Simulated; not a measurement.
Level of theory: DFT PBE, scalar-relativistic, plane waves, PAW. All cells share a 420 eV cutoff and Γ-centred k meshes spaced about 0.3 Å⁻¹ or finer (0.25 for metals, 2π included). No spin polarisation.

Temperature and zero-point effects are left out.

Compare these two cells of ScTaN2, each relaxed at this level.

A.

```xyz
8
Lattice="-2.2122 2.2122 4.4471 2.2122 -2.2122 4.4471 2.2122 2.2122 -4.4471" Properties=species:S:1:pos:R:3 pbc="T T T"
Sc    0.0000    0.0000    0.0000
Sc    0.0000    2.2122    2.2236
Ta    2.2122    0.0000    2.2236
Ta    0.0000    0.0000    4.4471
N     0.0000    0.0000    6.6807
N     0.0000    2.2122    0.0100
N     0.0000    0.0000    2.2136
N     0.0000    2.2122    4.4372
```

B.

```xyz
4
Lattice="3.1431 0.0000 0.0000 0.0000 3.1431 0.0000 0.0000 0.0000 4.4073" Properties=species:S:1:pos:R:3 pbc="T T T"
Sc    0.0000    0.0000    0.0000
Ta    1.5716    1.5716    2.2036
N     0.0000    0.0000    2.2036
N     1.5716    1.5716    0.0000
```

Task: Which form is favoured at zero pressure, and by what margin per atom?

Result: A is lower, by 28 meV/atom. A has Sc and Ta ordered on rock salt sites, space group I4_1/amd (No. 141), 10.9 Å³/atom and no gap on its mesh; B has Sc and Ta ordered on rock salt sites, space group P4/mmm (No. 123), 10.9 Å³/atom and no gap. In A, Sc is surrounded by 6 N at 2.21 Å, 8 Ta at 3.13–3.14 Å and 4 Sc at 3.14 Å; around Ta lie 6 N at 2.21–2.23 Å, 8 Sc at 3.13–3.14 Å and 4 Ta at 3.14 Å; N has 3 Sc at 2.21 Å and 3 Ta at 2.21–2.23 Å. In B, Sc is surrounded by 6 N at 2.20–2.22 Å, 8 Ta at 3.13 Å and 4 Sc at 3.14 Å; Ta is surrounded by 6 N at 2.20–2.22 Å, 8 Sc at 3.13 Å and 4 Ta at 3.14 Å; N on its first site has 2 Sc at 2.20 Å and 4 Ta at 2.22 Å; 1 more site not described. Both come from trial cells of a structure search, whose lowest cell (R-3m, 10.9 Å³/atom) lies 15 meV/atom below the lower of the two.

The k mesh leaves some 4 meV/atom of noise in the energy of each metallic cell. Spin–orbit coupling, which can matter for Ta, is left out. Trial moments fell under 0.15 μB along the way in I4_1/amd and P4/mmm; another start might hold them. With atoms moved at random, A came back. B had no clear such test and can be a saddle point. Some candidate types were left out of the draw beforehand, so a known form may be missing.

Wall time of the runs with 4 to 8 atoms in the input, where recorded: PBE single point (3 runs), 5.2 to 24 s each; PBE cell relaxation (3 runs), 31 s to 1.7 min each. They ran on one thread of Arm Neoverse V2. Launch command: `dft run input.yaml --threads 1 --pin off --max-ram 2560MiB --backend cpu --events-out ev --progress --plain --runs-dir out`. This isn't a like-for-like benchmark. The hosts were shared, and the program was a development build.
